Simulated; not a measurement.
Computed with DFT PBE, scalar-relativistic, plane waves, PAW. Settings: cutoff 420 eV, Γ-centred meshes spaced at most about 0.3 Å⁻¹, and about 0.25 Å⁻¹ or finer for metals (2π included), Gaussian smearing. Collinear spin in cells that started with moments and kept them past the coarse steps, no spin elsewhere.

Temperature and zero-point effects are left out. All come from trial cells, and lower structures may exist.

Question: Which of these relaxed structures of MoF4 is the lowest in energy?
1.

```cif
data_structure
_symmetry_space_group_name_H-M 'P6/mmm'
_symmetry_Int_Tables_number 191
_cell_length_a 4.3456
_cell_length_b 4.3456
_cell_length_c 4.0433
_cell_angle_alpha 90.000
_cell_angle_beta 90.000
_cell_angle_gamma 120.000
_cell_volume 66.13
loop_
_atom_site_label
_atom_site_type_symbol
_atom_site_symmetry_multiplicity
_atom_site_Wyckoff_symbol
_atom_site_fract_x
_atom_site_fract_y
_atom_site_fract_z
_atom_site_occupancy
Mo1 Mo 1 a 0.00000 0.00000 0.00000 1
F1 F 3 f 0.50000 0.00000 0.00000 1
F2 F 1 b 0.00000 0.00000 0.50000 1
```

2.

```cif
data_structure
_symmetry_space_group_name_H-M 'Im-3m'
_symmetry_Int_Tables_number 229
_cell_length_a 4.8177
_cell_length_b 4.8177
_cell_length_c 4.8177
_cell_angle_alpha 90.000
_cell_angle_beta 90.000
_cell_angle_gamma 90.000
_cell_volume 111.82
loop_
_atom_site_label
_atom_site_type_symbol
_atom_site_symmetry_multiplicity
_atom_site_Wyckoff_symbol
_atom_site_fract_x
_atom_site_fract_y
_atom_site_fract_z
_atom_site_occupancy
Mo1 Mo 2 a 0.00000 0.00000 0.00000 1
F1 F 8 c 0.25000 0.25000 0.25000 1
```

3.

```cif
data_structure
_symmetry_space_group_name_H-M 'P-6m2'
_symmetry_Int_Tables_number 187
_cell_length_a 5.6817
_cell_length_b 5.6817
_cell_length_c 2.6893
_cell_angle_alpha 90.000
_cell_angle_beta 90.000
_cell_angle_gamma 120.000
_cell_volume 75.18
loop_
_atom_site_label
_atom_site_type_symbol
_atom_site_symmetry_multiplicity
_atom_site_Wyckoff_symbol
_atom_site_fract_x
_atom_site_fract_y
_atom_site_fract_z
_atom_site_occupancy
Mo1 Mo 1 a 0.00000 0.00000 0.00000 1
F1 F 1 d 0.33333 0.66667 0.50000 1
F2 F 3 j 0.81683 0.18317 0.00000 1
```

Answer: 2. It has space group Im-3m (No. 229); the next, 1, with space group P6/mmm (No. 191), lies 0.36 eV/atom higher. Largest moments: 2 1.2 μB, 1 1.2 μB, 3 no spin. Counting F atoms around Mo (those within 1.25 times the shortest such distance or 1.15 times the sum of covalent radii), the lowest and the next both have Mo 8.

No dispersion correction is applied, so the spacing and binding between layers, chains or molecules are poorly described (P-6m2), and this can change margins and order among such cells. The magnetic state reached may not be the lowest. Cells relaxed within their symmetry can be saddle points. Some candidate types were left out of the draw beforehand, so a known form may be missing.

Run times: 3 of the runs behind this (PBE cell relaxation; inputs of 5 atoms) took 42 s to 2.9 min of wall time each, on one thread of Intel Xeon at 2.7 GHz. Launch command: `dft run input.yaml --threads 1 --pin off --max-ram 2560MiB --backend cpu --events-out ev --progress --plain --runs-dir out`. The hosts were shared, and the program was a development build.
